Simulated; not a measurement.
**ThSO: settings compared**

Run with:

```bash
dft run input.yaml --threads 1 --pin off --max-ram 2560MiB --backend cpu --events-out ev --progress --plain --runs-dir out
```

input.yaml:

```yaml
crystal:
  lattice:
    - [3.919221, 0.0, 0.0]
    - [0.0, 3.919221, 0.0]
    - [0.0, 0.0, 6.847907]
  atoms:
    - { symbol: Th, position: [0.25, 0.25, 0.18955] }
    - { symbol: Th, position: [0.75, 0.75, 0.81045] }
    - { symbol: S, position: [0.25, 0.25, 0.6367] }
    - { symbol: S, position: [0.75, 0.75, 0.3633] }
    - { symbol: O, position: [0.75, 0.25, 0.0] }
    - { symbol: O, position: [0.25, 0.75, 0.0] }
  symmetry: { tolerance: 0.0003 }
kpoints:
  mp_grid: { grid: [5, 5, 3], shift: [0, 0, 0] }
magnetization:
  spin_polarized: false
scf:
  occupations: { method: fermi_dirac }
hamiltonian:
  pseudopotentials: { kind: paw }
  xc: r2scan
basis:
  ecutwfc: 500
output:
  forces: true
  stress: true
  eigenvalues: true
```

Origin of the cell: a known structure type with other elements, at an estimated volume, so it need not be a known compound.

The smearing width isn't typed, so it takes its default of 0.1 eV.

Output of this run (shortened):

```
Pseudopotentials: kind: paw
Pseudopotential: Th, paw, valence charge 12, recommended cutoff 500 eV (meta_gga), Th.paw
Pseudopotential: S, paw, valence charge 6, recommended cutoff 500 eV (meta_gga), S.paw
Pseudopotential: O, paw, valence charge 6, recommended cutoff 500 eV (meta_gga), O.paw
Functional definition: r2SCAN
  exchange = r2scan_x(k0 = k0, k1 = k1, a1 = a1)
  correlation = r2scan_c
Crystal: 6 atoms, lattice volume = 105.186 Å³
Basis set: ecut = 500 eV, 2641 PW (Γ), exchange–correlation on 120×120×200 points (64 copies of the dense FFT grid, shifted against one another)
Bands: 30, of which v1, the nominal top of the filled ones, is band 24 counted from 1 (23 counted from 0)
Symmetry: 16 space group operations
[… 11 lines left out …]
Initial density: superposition of atomic densities (neutral atoms: chi_scale 0, normalization atom), corrected by the library's trained network
Functional: x = r2scan, c = r2scan; τ floored in thin density (d = 2e-4 eV/Å³)
SCF iter   1: F=—  HF=-29452.512801 eV  Δρ=1.23e-2  dr2=2.17e-1  dr2_τ=2.14e-1
SCF iter   2: F=—  HF=-29452.673214 eV  Δρ=5.40e-3  dr2=2.01e-2  dr2_τ=5.53e-3  defer=1
SCF iter   3: F=—  HF=-29452.673764 eV  Δρ=2.18e-3  dr2=2.87e-3  dr2_τ=3.29e-4  defer=1
SCF iter   4: F=—  HF=-29452.674580 eV  Δρ=6.06e-4  dr2=1.94e-4  dr2_τ=3.18e-5  defer=1
SCF iter   5: F=—  HF=-29452.674671 eV  Δρ=1.17e-4  dr2=1.04e-5  dr2_τ=6.93e-7  defer=1
SCF iter   6: F=—  HF=-29452.674673 eV  Δρ=2.31e-5  dr2=5.94e-7  dr2_τ=5.16e-8  defer=1
SCF iter   7: F=-29452.674673 eV  HF=-29452.674673 eV  Δρ=3.70e-6  dr2=1.49e-8  dr2_τ=1.01e-9
SCF 1 converged in 7 iterations: F = -29452.674673 eV  dr2 = 1.49e-8
SCF converged after 7 iterations
Free energy (F): -29452.674673 eV
Harris-Foulkes:  -29452.674673 eV  (|F-HF|=7.66e-9)
Internal energy: -29452.674631 eV  (E = F + TS)
E sigma→0 (E₀):  -29452.674652 eV
Entropy (-TS):   -0.000042 eV (-0.007 meV/atom)
Fermi energy:    13.270649 eV
--- Per-component energies (eV) ---
  E_band       = 30.422479
  E_kinetic    = 1029.919599
  E_local      = -1830.643817  (includes V_loc(G=0)·N_el)
  E_nonlocal   = 462.897076
  E_hartree    = 647.909624
  E_xc         = -1083.824469
  E_vxc        = -800.212949  (∫ρ·V_xc dr)
  E_paw        = -25688.689162  (= ΣΔE_a)
  E_vpaw       = -168.859613  (= ΣTr[D̂ρ^β])
  E_aug_tail   = 0.002079  (compensation charges beyond the density's cutoff)
  E_vtau       = 41.499575  (kinetic-family band-sum trace: ∫τ·v_τ [+ j·A + Jᵃ·Aᵃ] dr)
  E_ewald      = -2990.257743
  E_core_change = 0.012183  (= ΣΔE_core)
  E_smearing   = -0.000042  (= −TS)
  Σ components = -29452.674673   (vs F -29452.674673, Δ=0.00e0)
--- Forces (eV/Å), atoms counted from 1 ---
  atom   1  Th    -0.000000     0.000000     1.983594
  atom   2  Th     0.000000     0.000000    -1.983594
  atom   3  S      0.000000     0.000000     0.303515
  atom   4  S     -0.000000     0.000000    -0.303515
  atom   5  O     -0.000000     0.000000    -0.000000
  atom   6  O      0.000000     0.000000     0.000000
  max |Σ_I F_I| component: 2.22e-16 eV/Å
--- Stress (GPa, compression-positive) ---
        6.356620       0.000000      -0.000000
        0.000000       6.356620      -0.000000
       -0.000000      -0.000000       3.929809
  P = ⅓ Tr σ = 5.5477 GPa (55.477 kbar)
```

The same input was run again with these changes:

1. `scf.occupations.method` fermi_dirac → gaussian; `scf.occupations.width` default → 0.001
2. `kpoints.mp_grid.grid` [5, 5, 3] → [4, 4, 2]
3. `scf.convergence.dr2_threshold` default → 1.0e-08
4. `kpoints.mp_grid.grid` [5, 5, 3] → [1, 1, 1]; `scf.max_iter` default → 50

```csv
run,end,SCF iterations,P (GPa),max force component (eV/Å),moment (μB),ΔE(σ→0) (meV/atom)
base,converged,7,5.55,1.984,–,0
1,converged,7,5.55,1.984,–,0.00
2,converged,7,5.56,1.985,–,0.68
3,converged,8,5.55,1.984,–,0.00
4,converged,9,16.45,1.141,–,896.15
```

Energies are compared only where functional, datasets, charge and starting cell are the same.

Not properties of the system: run 4 (one k-point for a small cell).

Caveats of the base run: no spin-orbit coupling, though heavy elements are present.

Time of the base run: 7.2 s of wall time on 1 CPU thread(s) of a shared host, from the program's own first density.
